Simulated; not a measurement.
Method: DFT PBE, scalar-relativistic, plane waves, PAW. The screen uses 420 eV, coarse Γ-centred meshes (up to 0.6 Å⁻¹ on the start cell), Gaussian smearing of 0.2 eV, tolerances of 0.08 eV/Å and 0.8 GPa and 16 steps at most, with the symmetry of each start kept. No spin polarisation. Energies are free energies per atom, good to about 0.1 eV/atom between metallic cells, end volumes are rough, and groups of ends are read at 0.1 Å.

Two trial cells of Hf2ScO2, not yet relaxed:

A.

```cif
data_structure
_symmetry_space_group_name_H-M 'Immm'
_symmetry_Int_Tables_number 71
_cell_length_a 3.2500
_cell_length_b 4.5500
_cell_length_c 9.7500
_cell_angle_alpha 90.000
_cell_angle_beta 90.000
_cell_angle_gamma 90.000
_cell_volume 144.18
loop_
_atom_site_label
_atom_site_type_symbol
_atom_site_symmetry_multiplicity
_atom_site_Wyckoff_symbol
_atom_site_fract_x
_atom_site_fract_y
_atom_site_fract_z
_atom_site_occupancy
Hf1 Hf 4 i 0.00000 0.00000 0.66670 1
Sc1 Sc 2 a 0.00000 0.00000 0.00000 1
O1 O 4 j 0.00000 0.50000 0.66670 1
```

B.

```cif
data_structure
_symmetry_space_group_name_H-M 'P-3m1'
_symmetry_Int_Tables_number 164
_cell_length_a 3.3202
_cell_length_b 3.3202
_cell_length_c 8.7873
_cell_angle_alpha 90.000
_cell_angle_beta 90.000
_cell_angle_gamma 120.000
_cell_volume 83.89
loop_
_atom_site_label
_atom_site_type_symbol
_atom_site_symmetry_multiplicity
_atom_site_Wyckoff_symbol
_atom_site_fract_x
_atom_site_fract_y
_atom_site_fract_z
_atom_site_occupancy
Hf1 Hf 2 d 0.66667 0.33333 0.29327 1
Sc1 Sc 1 a 0.00000 0.00000 0.00000 1
O1 O 2 d 0.66667 0.33333 0.86863 1
```

Problem. Compare their energies before and after the relaxation.

Solution. As given, A is lower by 0.20 eV/atom. Relaxed, B is lower by 0.16 eV/atom, so the order turns round. A goes from Immm at 14.4 Å³/atom to Immm at 14.1 Å³/atom and gains 0.02 eV/atom. B goes from P-3m1 at 16.8 Å³/atom to P-3m1 at 13.9 Å³/atom and gains 0.38 eV/atom. The closest pair in A goes from Hf–O at 2.27 Å to Hf–O at 2.21 Å. The closest pair in B goes from Sc–O at 2.24 Å to Sc–O at 2.19 Å. At the end: counting O atoms around Hf and Sc (those within 1.25 times the shortest such distance or 1.15 times the sum of covalent radii, 1.27 where that leaves under three), A has Hf 4, Sc 4 and B has Hf 3, Sc 6.

Spin–orbit coupling, which can matter for Hf, is left out.

Time and hardware: of two of the runs behind this (PBE cell relaxation; inputs of 5 atoms), the shorter took 30 s of wall time and the longer 1.7 min, on one thread of AMD EPYC 7R43 (Zen 3). Launch command: `dft run input.yaml --threads 1 --pin off --max-ram 2560MiB --backend cpu --events-out ev --progress --plain --runs-dir out`. The hosts were shared, so the times are rough. The program was a development build.
